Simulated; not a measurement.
input.yaml

```yaml
crystal:
  lattice:
    - [2.5813361944, 0.0, 0.0]
    - [0.0, 2.5813361944, 0.0]
    - [0.0, 0.0, 2.5813361944]
  atoms:
    - { symbol: Ir, position: [0.0, 0.0, 0.0] }
hamiltonian:
  xc: revpbe
  pseudopotentials:
    kind: paw
    paw:
      Ir: "pseudopotentials/Ir.paw"
basis:
  ecutwfc: 420
  fft_grid_basis: typed
kpoints:
  mp_grid: { grid: [14, 14, 14], shift: [0, 0, 0] }
magnetization:
  spin_polarized: false
scf:
  occupations: { method: fermi_dirac, width: 0.1 }
  lower_state_search: "off"
output:
  stress: true
  write_density: true
  write_potential: true
  elf: true
  volumetric_format: npy
```

and its output:

```
Engine: dft, aarch64-unknown-linux-gnu
Pseudopotentials: kind: paw
Pseudopotential: Ir, paw, valence charge 17, recommended cutoff 420 eV (normal) 
Functional definition: revPBE
  parameter kappa = 1.245
  parameter beta = 0.06672455060314922
  exchange = pbe_x(kappa = kappa, mu = beta*pi^2/3)
  correlation = pbe_c(beta = beta)
Crystal: 1 atoms, lattice volume = 17.200 Å³
Basis set: ecut = 420 eV, 341 PW (Γ)
Bands: 13, of which v1, the nominal top of the filled ones, is band 9 counted from 1 (8 counted from 0)
Symmetry: 48 space group operations
Space group: Pm-3m (ITA 221), of the structure as read, at distance tolerance 2.6e-5 Å
k-points: 120 of 2744
Non-local potential: Ir, projectors of the file, l = 0: 3, l = 1: 2, l = 2: 2, l = 3: 1
PAW form: soft (Blöchl's): semilocal exchange-correlation on the pseudo side does not see the compensation charge
PAW frozen core: Ir, regenerated for the run's functional, and the local potential with it (the file was generated under x = pbe(κ = 0.804, μ = 0.2195149727645171), c = pbe(β = 0.06672455060314922))
PAW one-centre angular grid: Ir, 590 points (default); XC on 64 Gauss nodes
Initial density: superposition of atomic densities (neutral atoms: chi_scale 0, normalization atom), corrected by the library's trained network
Initial wavefunctions: pseudopotential atomic-orbital guess
Functional: x = revpbe(κ = 1.245, μ = 0.2195149727645171), c = pbe(β = 0.06672455060314922)
SCF iter   1: F=—  HF=-11943.928882 eV  |F-HF|=—  |Δ(HF+E_count)|=         —  Δρ=2.94e-3  dr2=3.97e-4  ethr=1.77e-3  ⟨swp⟩=4.9  Hψ=8137  notcnv=0
SCF iter   2: F=—  HF=-11943.929698 eV  |F-HF|=—  |Δ(HF+E_count)|=   8.15e-4  Δρ=1.65e-3  dr2=1.48e-4  ethr=2.34e-6  ⟨swp⟩=2.3  Hψ=3159  notcnv=0
SCF iter   3: F=—  HF=-11943.930102 eV  |F-HF|=—  |Δ(HF+E_count)|=   4.04e-4  Δρ=1.82e-4  dr2=3.65e-6  ethr=8.70e-7  ⟨swp⟩=2.0  Hψ=1988  notcnv=0
SCF iter   4: F=—  HF=-11943.930104 eV  |F-HF|=—  |Δ(HF+E_count)|=   2.47e-6  Δρ=8.84e-5  dr2=1.27e-6  ethr=2.15e-8  ⟨swp⟩=2.4  Hψ=2412  notcnv=0
iter 5 did not close the SCF: its close was put off for the readings that it lacked (scf_convergence_deferred on its scf_iter line)
SCF iter   5: F=-11943.930104 eV  HF=-11943.930104 eV  |F-HF|=2.02e-8  |Δ(HF+E_count)|=   3.32e-7  Δρ=1.55e-5  dr2=7.90e-9  ethr=7.46e-9  ⟨swp⟩=2.4  Hψ=2222  notcnv=0
SCF iter   6: F=-11943.930104 eV  HF=-11943.930104 eV  |F-HF|=2.00e-10  |Δ(HF+E_count)|=   2.16e-8  Δρ=1.39e-6  dr2=1.04e-10  ethr=4.65e-11  ⟨swp⟩=4.9  Hψ=7585  notcnv=0
SCF 1 converged in 6 iterations: F = -11943.930104 eV  dr2 = 1.04e-10
SCF converged after 6 iterations
Free energy (F): -11943.930104 eV
Harris-Foulkes:  -11943.930104 eV  (|F-HF|=2.00e-10)
Internal energy: -11943.881758 eV  (E = F + TS)
E sigma→0 (E₀):  -11943.905931 eV
Entropy (-TS):   -0.048346 eV (-48.346 meV/atom)
Fermi energy:    20.026310 eV
--- Per-component energies (eV) ---
  E_band       = -166.458034
  E_kinetic    = 621.294169
  E_local      = -1372.286319  (includes V_loc(G=0)·N_el)
  E_nonlocal   = 73.827286
  E_hartree    = 520.324578
  E_xc         = -266.688288
  E_vxc        = -298.025777  (∫ρ·V_xc dr)
  E_paw        = -9233.257476  (= ΣΔE_a)
  E_vpaw       = -231.916915  (= ΣTr[D̂ρ^β])
  E_aug_tail   = 0.000073  (compensation charges beyond the density's cutoff)
  E_ewald      = -2287.072586
  E_core_change = -0.023195  (= ΣΔE_core)
  E_smearing   = -0.048346  (= −TS)
  E_closure    = 0.000000  (closes the sum)
  Σ components = -11943.930104   (vs F -11943.930104, Δ=0.00e0)
--- Stress (GPa, compression-positive) ---
       -0.412939       0.000000       0.000000
        0.000000      -0.412939       0.000000
        0.000000       0.000000      -0.412939
  P = ⅓ Tr σ = -0.4129 GPa (-4.129 kbar)
--- Band table (eV; the first three rows and the last of 120) ---
  k-point 0: bands = ["-72.1079", "-28.6679", "-28.6679", "-28.6679", "11.0526", "14.1909", "14.1909", "21.2715", "21.2715", "21.2715", "35.2726", "35.2726", "35.2726"]
  k-point 1: bands = ["-72.1058", "-28.7036", "-28.6650", "-28.6650", "11.2085", "14.2230", "14.3401", "21.1020", "21.1020", "21.2844", "34.2980", "35.5636", "35.5636"]
  k-point 2: bands = ["-72.0997", "-28.8029", "-28.6568", "-28.6568", "11.6364", "14.3144", "14.7981", "20.6562", "20.6562", "21.3207", "32.3739", "36.3605", "36.3605"]
  k-point 119: bands = ["-71.9787", "-29.2068", "-29.2068", "-29.2068", "14.9926", "14.9926", "14.9926", "23.4681", "23.4681", "29.1708", "30.5891", "30.5891", "30.5891"]
```

Timing: the revPBE equation of state behind this needed 1 s of wall time on 2 threads of Arm Neoverse V2. The host was shared, so the time is rough. The program was a development build.
